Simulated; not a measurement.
**YSi₂, single run**

Run with:

```bash
dft run input.yaml --threads 1 --pin off --max-ram 2560MiB --backend cpu --events-out ev --progress --plain --runs-dir out
```

The input file (plane waves):

```yaml
crystal:
  lattice:
    - [4.153374, 0.0, 0.0]
    - [-2.076687, 3.596928, 0.0]
    - [0.0, 0.0, 4.048973]
  atoms:
    - { symbol: Si, position: [0.3333, 0.6667, 0.5] }
    - { symbol: Si, position: [0.6666, 0.3333, 0.5] }
    - { symbol: "Y", position: [0.0, 0.0, 0.0] }
  symmetry: { tolerance: 0.0003 }
kpoints:
  mp_grid: { grid: [5, 5, 5], shift: [0, 0, 0] }
magnetization:
  spin_polarized: false
scf:
  occupations: { method: fermi_dirac, width: 0.3 }
  n_extra_bands: 0
  max_iter: 50
hamiltonian:
  pseudopotentials: { kind: paw }
  xc: pbe
basis:
  ecutwfc: 420
output:
  forces: true
  stress: true
  eigenvalues: true
```

Origin of the cell: a known structure type with other elements, at an estimated volume, so it need not be a known compound.

Output:

```
Error: inconsistent input (scf.n_extra_bands, scf.occupations.method): n_bands = 10 leaves no empty band above the 10 bands per channel that the deck's 19 electrons occupy, and the occupations search for the Fermi level (a smearing at a finite width, or tetrahedra): a level found among occupied bands alone can fill a metal as an insulator; raise scf.n_extra_bands until at least […]
```

Task: Why did it fail?

Result: It holds too few bands: `scf.n_extra_bands` typed as 0; `scf.occupations` typed as { method: fermi_dirac, width: 0.3 }. The program refused the input.

Time and hardware: the run behind this (3 atoms in its input) lasted 0.05 s of wall time on one thread (processor not recorded). The program was a development build.
